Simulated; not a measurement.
# CdSe: the cost of one run

Method: DFT PBE, scalar-relativistic, plane waves, PAW, and further levels as typed in the inputs.

## Step 1: The starting structure

The structure is hexagonal, space group P6_3mc (No. 186). The conventional cell has a = 4.299 Å, b = 4.299 Å, c = 7.010 Å, α = 90.00°, β = 90.00°, γ = 120.00°. Around Cd (site symmetry 3m) lie 4 Se at 2.63 to 2.64 Å. Se (site symmetry 3m) is surrounded by 4 Cd at 2.63 to 2.64 Å.

Structure file:

```xyz
4
Lattice="4.2990 0.0000 0.0000 -2.1495 3.7230 0.0000 0.0000 0.0000 7.0100" Properties=species:S:1:pos:R:3 pbc="T T T"
Cd    0.0000    2.4820    0.0000
Cd    2.1495    1.2410    3.5050
Se    0.0000    2.4820    2.6358
Se    2.1495    1.2410    6.1408
```

## Step 2: Single point: CdSe, no spin

Contents of input.yaml:

```yaml
crystal:
  lattice:
    - [4.299, 0.0, 0.0]
    - [-2.1495, 3.72304321, 0.0]
    - [0.0, 0.0, 7.01]
  atoms:
    - { symbol: Cd, position: [0.33333333, 0.66666667, 0.0] }
    - { symbol: Cd, position: [0.66666667, 0.33333333, 0.5] }
    - { symbol: Se, position: [0.33333333, 0.66666667, 0.376] }
    - { symbol: Se, position: [0.66666667, 0.33333333, 0.876] }
scf:
  occupations: { method: gaussian, width: 0.03 }
output:
  eigenstates:
    kpoints:
      - [0.0, 0, 0]
      - [0.02, 0, 0]
      - [0.04, 0, 0]
      - [0.06, 0, 0]
      - [0.08, 0, 0]
      - [0.1, 0, 0]
      - [0.12, 0, 0]
      - [0.14, 0, 0]
      - [0.16, 0, 0]
      - [0.18, 0, 0]
      - [0.2, 0, 0]
      - [0.22, 0, 0]
      - [0.24, 0, 0]
      - [0.26, 0, 0]
      - [0.28, 0, 0]
      - [0.3, 0, 0]
      - [0.32, 0, 0]
      - [0.34, 0, 0]
      - [0.36, 0, 0]
      - [0.38, 0, 0]
      - [0.4, 0, 0]
      - [0.42, 0, 0]
      - [0.44, 0, 0]
      - [0.46, 0, 0]
      - [0.48, 0, 0]
      - [0.5, 0, 0]
      - [0, 0, 0.1]
      - [0, 0, 0.2]
      - [0, 0, 0.3]
      - [0, 0, 0.4]
      - [0, 0, 0.5]
hamiltonian:
  xc: pbe
kpoints:
  mp_grid: { grid: [8, 8, 5] }
```

Command:

```
dft run input.yaml --threads 4 --pin off --max-ram 10240MiB --backend cpu --events-out ev --progress --plain --runs-dir out
```

What time and memory should one allow on 4 threads of Arm Neoverse N1, shared host?

About 12 s, with a peak of 0.43 GiB.
